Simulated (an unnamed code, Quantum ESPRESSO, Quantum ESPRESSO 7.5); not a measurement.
## C6 chain between two Sb chains: ballistic transmission

How well does the junction conduct in the ballistic limit? It is: C6 chain between two Sb chains.

Main program and level: Quantum ESPRESSO 7.5; plane-wave DFT, PBE, GBRV ultrasoft pseudopotentials (cross-check by the unnamed code with PAW datasets).

### Step 1. The starting structure

The cell holds 14 atoms: 8 Sb and 6 C. Its edges and angles: a = 7.500 Å, b = 7.500 Å, c = 29.560 Å, α = 90.0°, β = 90.0°, γ = 90.0°. Regions: left lead, 4 atoms (4 Sb); channel, 6 atoms (6 C); right lead, 4 atoms (4 Sb). Vacuum lies along a and b. The structure is stacked along c, and the current runs across the ab planes.

### Step 2. Ground state

One periodic cell holds a stretch of lead, the junction and more lead; the atoms stay as built.

Input file scf.in:

```
&control
  prefix = 'scf'
  outdir = './out'
  pseudo_dir = './pseudo'
  calculation = 'scf'
  tprnfor = .true.
/
&system
  ibrav = 0
  nat = 14
  ntyp = 2
  ecutwfc = 34
  ecutrho = 170
  occupations = 'smearing'
  smearing = 'mv'
  degauss = 0.01
/
&electrons
  conv_thr = 1e-07
  mixing_beta = 0.25
  electron_maxstep = 120
  mixing_mode = 'local-TF'
/
ATOMIC_SPECIES
  Sb  121.7600  sb_pbe_v1.4.uspp.F.UPF
  C   12.0110  c_pbe_v1.2.uspp.F.UPF
CELL_PARAMETERS angstrom
  7.50000000000000 0.00000000000000 0.00000000000000
  0.00000000000000 7.50000000000000 0.00000000000000
  0.00000000000000 0.00000000000000 29.56000000000000
ATOMIC_POSITIONS crystal
  Sb  0.500000000000 0.500000000000 0.000000000000
  Sb  0.500000000000 0.500000000000 0.093031123139
  Sb  0.500000000000 0.500000000000 0.186062246279
  Sb  0.500000000000 0.500000000000 0.279093369418
  C   0.500000000000 0.500000000000 0.345737483085
  C   0.500000000000 0.500000000000 0.387347767253
  C   0.500000000000 0.500000000000 0.432679296346
  C   0.500000000000 0.500000000000 0.474289580514
  C   0.500000000000 0.500000000000 0.519621109608
  C   0.500000000000 0.500000000000 0.561231393775
  Sb  0.500000000000 0.500000000000 0.627875507442
  Sb  0.500000000000 0.500000000000 0.720906630582
  Sb  0.500000000000 0.500000000000 0.813937753721
  Sb  0.500000000000 0.500000000000 0.906968876861
K_POINTS automatic
  1 1 3 0 0 0
```

Launch:

```
$ OMP_NUM_THREADS=1 mpirun -n 2 pw.x -nk 1 -in scf.in > scf.out
```

Output:

```text
Program PWSCF v.7.5 starts
[citation notice left out]

     Parallel version (MPI & OpenMP), running on       2 processor cores
     Number of MPI processes:                 2
     Threads/MPI process:                     1

     MPI processes distributed on     1 nodes
[...]
Current dimensions of program PWSCF are:
     Max number of different atomic species (ntypx) = 10
     Max number of k-points (npk) =  40000
     Max angular momentum in pseudopotentials (lmaxx) =  4
     Message from routine setup:
     using ibrav=0 with symmetry is DISCOURAGED, use correct ibrav instead

     R & G space division:  proc/nbgrp/npool/nimage =       2
     Subspace diagonalization in iterative solution of the eigenvalue problem:
     a serial algorithm will be used

     Parallelization info
     --------------------
     sticks:   dense  smooth     PW     G-vecs:    dense   smooth      PW
     Min        1354    1088    276               210038   150264   19176
     Max        1355    1089    277               210061   150271   19185
     Sum        2709    2177    553               420099   300535   38361

     Using Slab Decomposition

     bravais-lattice index     =            0
     lattice parameter (alat)  =      14.1729  a.u.
     unit-cell volume          =   11220.7932 (a.u.)^3
     number of atoms/cell      =           14
     number of atomic types    =            2
     number of electrons       =       144.00
     number of Kohn-Sham states=           86
     kinetic-energy cutoff     =      34.0000  Ry
     charge density cutoff     =     170.0000  Ry
     scf convergence threshold =      1.0E-07
     mixing beta               =       0.2500
     number of iterations used =            8  local-TF  mixing
     Exchange-correlation= SLA  PW   PBE  PBE
                           (   1   4   3   4   0   0   0)

     celldm(1)=  14.172946  celldm(2)=   0.000000  celldm(3)=   0.000000
     celldm(4)=   0.000000  celldm(5)=   0.000000  celldm(6)=   0.000000

     crystal axes: (cart. coord. in units of alat)
               a(1) = (   1.000000   0.000000   0.000000 )
               a(2) = (   0.000000   1.000000   0.000000 )
               a(3) = (   0.000000   0.000000   3.941333 )

     reciprocal axes: (cart. coord. in units 2 pi/alat)
               b(1) = (  1.000000  0.000000  0.000000 )
               b(2) = (  0.000000  1.000000  0.000000 )
               b(3) = (  0.000000  0.000000  0.253721 )

     PseudoPot. # 1 for Sb read from file:
     ./pseudo/sb_pbe_v1.4.uspp.F.UPF
     Pseudo is Ultrasoft + core correction, Zval = 15.0
     Generated by new atomic code, or converted to UPF format
     Using radial grid of  891 points,  6 beta functions with:
                l(1) =   0
                l(2) =   0
                l(3) =   1
                l(4) =   1
                l(5) =   2
                l(6) =   2
     Q(r) pseudized with  8 coefficients,  rinner =    1.350   1.350   1.350
                                                       1.350   1.350

     PseudoPot. # 2 for C  read from file:
     ./pseudo/c_pbe_v1.2.uspp.F.UPF
     Pseudo is Ultrasoft + core correction, Zval =  4.0
     Generated by new atomic code, or converted to UPF format
     Using radial grid of  721 points,  4 beta functions with:
                l(1) =   0
                l(2) =   0
                l(3) =   1
                l(4) =   1
     Q(r) pseudized with  8 coefficients,  rinner =    1.100   1.100   1.100

     atomic species   valence    mass     pseudopotential
     Sb               15.00   121.76000     Sb( 1.00)
     C                 4.00    12.01100     C ( 1.00)

      8 Sym. Ops. (no inversion) found

   Cartesian axes

     site n.     atom                  positions (alat units)
         1        Sb     tau(   1) = (   0.5000000   0.5000000   0.0000000  )
         2        Sb     tau(   2) = (   0.5000000   0.5000000   0.3666667  )
         3        Sb     tau(   3) = (   0.5000000   0.5000000   0.7333333  )
         4        Sb     tau(   4) = (   0.5000000   0.5000000   1.1000000  )
         5        C      tau(   5) = (   0.5000000   0.5000000   1.3626667  )
         6        C      tau(   6) = (   0.5000000   0.5000000   1.5266667  )
         7        C      tau(   7) = (   0.5000000   0.5000000   1.7053333  )
         8        C      tau(   8) = (   0.5000000   0.5000000   1.8693333  )
         9        C      tau(   9) = (   0.5000000   0.5000000   2.0480000  )
        10        C      tau(  10) = (   0.5000000   0.5000000   2.2120000  )
        11        Sb     tau(  11) = (   0.5000000   0.5000000   2.4746667  )
        12        Sb     tau(  12) = (   0.5000000   0.5000000   2.8413333  )
        13        Sb     tau(  13) = (   0.5000000   0.5000000   3.2080000  )
        14        Sb     tau(  14) = (   0.5000000   0.5000000   3.5746667  )

     number of k points=     2  Marzari-Vanderbilt smearing, width (Ry)=  0.0100
                       cart. coord. in units 2pi/alat
        k(    1) = (   0.0000000   0.0000000   0.0000000), wk =   0.6666667
        k(    2) = (   0.0000000   0.0000000   0.0845737), wk =   1.3333333

     Dense  grid:   420099 G-vectors     FFT dimensions: (  60,  60, 240)

     Smooth grid:   300535 G-vectors     FFT dimensions: (  54,  54, 216)

     Estimated max dynamical RAM per process >     922.36 MB

     Estimated total dynamical RAM >       1.80 GB

     Initial potential from superposition of free atoms

     starting charge     135.9997, renormalised to     144.0000

     negative rho (up, down):  8.294E-04 0.000E+00
     Starting wfcs are   96 randomized atomic wfcs

     total cpu time spent up to now is        4.9 secs

     per-process dynamical memory:   214.6 Mb

     Self-consistent Calculation

     iteration #  1     ecut=    34.00 Ry     beta= 0.25
     Davidson diagonalization with overlap
     ethr =  1.00E-02,  avg # of iterations = 16.0

     negative rho (up, down):  1.044E-01 0.000E+00

     total cpu time spent up to now is       25.1 secs

     total energy              =   -1554.38854904 Ry
     estimated scf accuracy    <     185.80528127 Ry

     iteration #  2     ecut=    34.00 Ry     beta= 0.25
[...]
Minimization algorithm failed to find Fermi energy: reverting to bisection
     Possible cause: smearing is larger than the electronic band-gap.

     negative rho (up, down):  2.268E+00 0.000E+00

[...]
total energy              =   -1524.26740725 Ry
     estimated scf accuracy    <     158.82608819 Ry

     iteration #  3     ecut=    34.00 Ry     beta= 0.25
[...]
estimated scf accuracy    <       1.85194387 Ry

     iteration #  8     ecut=    34.00 Ry     beta= 0.25
[...]
negative rho (up, down):  1.351E-01 0.000E+00

[...]
total energy              =   -1547.23479386 Ry
     estimated scf accuracy    <       1.47871747 Ry

     iteration #  9     ecut=    34.00 Ry     beta= 0.25
[...]
negative rho (up, down):  1.578E-01 0.000E+00

[...]
total energy              =   -1547.26181276 Ry
     estimated scf accuracy    <       0.41224763 Ry

     iteration # 10     ecut=    34.00 Ry     beta= 0.25
[...]
negative rho (up, down):  7.518E-02 0.000E+00

[...]
total energy              =   -1547.15226659 Ry
     estimated scf accuracy    <       0.72422790 Ry

     iteration # 11     ecut=    34.00 Ry     beta= 0.25
[...]
negative rho (up, down):  1.001E-01 0.000E+00

[...]
total energy              =   -1547.20139779 Ry
     estimated scf accuracy    <       0.21889661 Ry

     iteration # 12     ecut=    34.00 Ry     beta= 0.25
[...]
negative rho (up, down):  3.626E-02 0.000E+00

[...]
total energy              =   -1547.20499548 Ry
     estimated scf accuracy    <       0.03473313 Ry

     iteration # 13     ecut=    34.00 Ry     beta= 0.25
[...]
negative rho (up, down):  1.372E-02 0.000E+00

[...]
total energy              =   -1547.20637933 Ry
     estimated scf accuracy    <       0.01624202 Ry

     iteration # 14     ecut=    34.00 Ry     beta= 0.25
[...]
negative rho (up, down):  5.348E-03 0.000E+00

[...]
total energy              =   -1547.20630097 Ry
     estimated scf accuracy    <       0.00520833 Ry

[...]
iteration # 18     ecut=    34.00 Ry     beta= 0.25
[...]
negative rho (up, down):  1.302E-03 0.000E+00

[...]
total energy              =   -1547.20782708 Ry
     estimated scf accuracy    <       0.00008872 Ry

     iteration # 19     ecut=    34.00 Ry     beta= 0.25
[...]
negative rho (up, down):  1.785E-03 0.000E+00

[...]
total energy              =   -1547.20783943 Ry
     estimated scf accuracy    <       0.00002007 Ry

     iteration # 20     ecut=    34.00 Ry     beta= 0.25
[...]
negative rho (up, down):  7.213E-04 0.000E+00

[...]
total energy              =   -1547.20783205 Ry
     estimated scf accuracy    <       0.00001338 Ry

     iteration # 21     ecut=    34.00 Ry     beta= 0.25
[...]
negative rho (up, down):  6.961E-04 0.000E+00

[...]
total energy              =   -1547.20783244 Ry
     estimated scf accuracy    <       0.00000437 Ry

     iteration # 22     ecut=    34.00 Ry     beta= 0.25
[...]
negative rho (up, down):  4.498E-04 0.000E+00

[...]
total energy              =   -1547.20783216 Ry
     estimated scf accuracy    <       0.00000049 Ry

     iteration # 23     ecut=    34.00 Ry     beta= 0.25
[...]
negative rho (up, down):  4.465E-04 0.000E+00

[...]
total energy              =   -1547.20783194 Ry
     estimated scf accuracy    <       0.00000156 Ry

     iteration # 24     ecut=    34.00 Ry     beta= 0.25
[...]
negative rho (up, down):  4.644E-04 0.000E+00

[...]
total energy              =   -1547.20783212 Ry
     estimated scf accuracy    <       0.00000011 Ry

     iteration # 25     ecut=    34.00 Ry     beta= 0.25
[...]
negative rho (up, down):  4.984E-04 0.000E+00

[...]
End of self-consistent calculation

          k = 0.0000 0.0000 0.0000 ( 37503 PWs)   bands (ev):

   -31.4992 -31.4899 -31.4166 -31.2998 -31.2998 -31.2993 -31.2993 -31.2780
   -31.2437 -31.2437 -31.2406 -31.2166 -31.2164 -31.2160 -31.2158 -31.1898
   -31.1898 -31.1881 -31.1881 -31.1827 -31.1815 -31.1815 -31.1811 -31.1811
   -31.1659 -31.1659 -31.1486 -31.1478 -31.1403 -31.1401 -31.0700 -31.0699
   -31.0696 -31.0695 -31.0422 -31.0422 -31.0368 -31.0368 -31.0114 -30.9668
   -18.3015 -17.4014 -16.3073 -14.2619 -12.9595 -12.5852 -12.5318 -12.0307
   -11.9486 -11.3755 -10.8544  -9.9864  -9.0204  -7.2839  -7.2839  -7.2354
    -6.7341  -6.1004  -6.1004  -4.9721  -4.5697  -4.5697  -3.9398  -3.9398
    -3.7806  -3.7806  -3.3243  -3.2884  -3.2884  -3.0552  -3.0552  -2.2238
    -2.2238  -2.0449  -2.0449  -1.5710  -1.1055  -1.1055  -0.8010  -0.8010
     0.2586   0.2586   0.2876   0.9256   1.0858   1.2326

          k = 0.0000 0.0000 0.0846 ( 37588 PWs)   bands (ev):

   -31.4991 -31.4902 -31.4168 -31.2998 -31.2998 -31.2996 -31.2996 -31.2780
   -31.2437 -31.2437 -31.2406 -31.2168 -31.2165 -31.2162 -31.2161 -31.1898
   -31.1898 -31.1885 -31.1885 -31.1826 -31.1817 -31.1817 -31.1813 -31.1813
   -31.1662 -31.1662 -31.1488 -31.1480 -31.1405 -31.1403 -31.0702 -31.0700
   -31.0698 -31.0697 -31.0425 -31.0425 -31.0368 -31.0368 -31.0114 -30.9674
   -18.3015 -17.4013 -16.3072 -14.2619 -12.9566 -12.6487 -12.4058 -12.2145
   -11.7704 -11.4614 -10.8193  -9.9998  -9.0145  -7.2839  -7.2839  -7.2431
    -6.7268  -6.1004  -6.1004  -4.9747  -4.5693  -4.5693  -3.9668  -3.9668
    -3.7045  -3.7045  -3.4310  -3.4310  -3.3219  -2.8648  -2.8648  -2.4894
    -2.4894  -1.7673  -1.7673  -1.5737  -1.3219  -1.3219  -0.6728  -0.6728
     0.2336   0.2336   0.2907   0.9287   1.0733   1.2669

     the Fermi energy is    -2.4251 ev

!    total energy              =   -1547.20783207 Ry
     estimated scf accuracy    <       0.00000003 Ry
     smearing contrib. (-TS)   =      -0.00241728 Ry
     internal energy E=F+TS    =   -1547.20541479 Ry

     The total energy is F=E-TS. E is the sum of the following terms:
     one-electron contribution =   -1959.62006166 Ry
     hartree contribution      =     997.88645712 Ry
     xc contribution           =    -372.66435660 Ry
     ewald contribution        =    -212.80745365 Ry

     convergence has been achieved in  25 iterations

     negative rho (up, down):  4.984E-04 0.000E+00

     Forces acting on atoms (cartesian axes, Ry/au):

     atom    1 type  1   force =     0.00000000    0.00000000    0.03158646
     atom    2 type  1   force =     0.00000000    0.00000000   -0.01358231
     atom    3 type  1   force =     0.00000000    0.00000000   -0.02463401
     atom    4 type  1   force =     0.00000000    0.00000000   -0.02434853
     atom    5 type  2   force =     0.00000000    0.00000000   -0.05323530
     atom    6 type  2   force =     0.00000000    0.00000000    0.13495223
     atom    7 type  2   force =     0.00000000    0.00000000   -0.11407058
     atom    8 type  2   force =     0.00000000    0.00000000    0.11418918
     atom    9 type  2   force =     0.00000000    0.00000000   -0.13489629
     atom   10 type  2   force =     0.00000000    0.00000000    0.05329347
     atom   11 type  1   force =     0.00000000    0.00000000    0.02428761
     atom   12 type  1   force =     0.00000000    0.00000000    0.02458090
     atom   13 type  1   force =     0.00000000    0.00000000    0.01353341
     atom   14 type  1   force =     0.00000000    0.00000000   -0.03165624

     Total force =     0.269992     Total SCF correction =     0.000295

[...]
=------------------------------------------------------------------------------=
   JOB DONE.
=------------------------------------------------------------------------------=
```

Run time: 5.3 min. Hardware: 2 MPI ranks of Arm Neoverse V1, shared host; peak memory 1.8 GiB; 11 min of CPU time.

Read from the output:

| Item | Value |
| --- | --- |
| free energy | -21050.8350 eV |
| Fermi energy | -2.425 eV |

The program's own clock; routines nest. Time by routine:

```
     routine  wall time (s)  calls
       PWSCF          318.8      1
   electrons          311.2      1
     c_bands          200.4     25
     cegterg          197.3     50
       h_psi          130.3    260
        fftw          110.8  25322
    vloc_psi          98.58    260
    sum_band          51.62     25
     mix_rho          31.78     25
        newd          23.37     26
      calbec          22.33    318
        ffts           19.9   3003
h_psi:calbec          15.39    260
  add_vuspsi          15.15    260
```

The run needed 25 iterations to bring the estimated error under 1e-07 Ry; the largest force on any atom, held or free, is 3.47 eV/Å.

(Part 1 of 4 ends here.)

[Logs are printed without paths, hosts, clocks, repeated set-up lines and the standing remarks that a program may print on its own settings, such as how far it seeks lower states.]

[Hosts, paths, dates, database ids (printed as entryN), source tags and the programs' standing remarks are cut or masked in the printed files.]

[Maps of the electrostatic potential energy from the unnamed code leave out the sawtooth potential of an applied field or a dipole correction, so their vacuum need not be flat; planar profiles and work functions include it.]
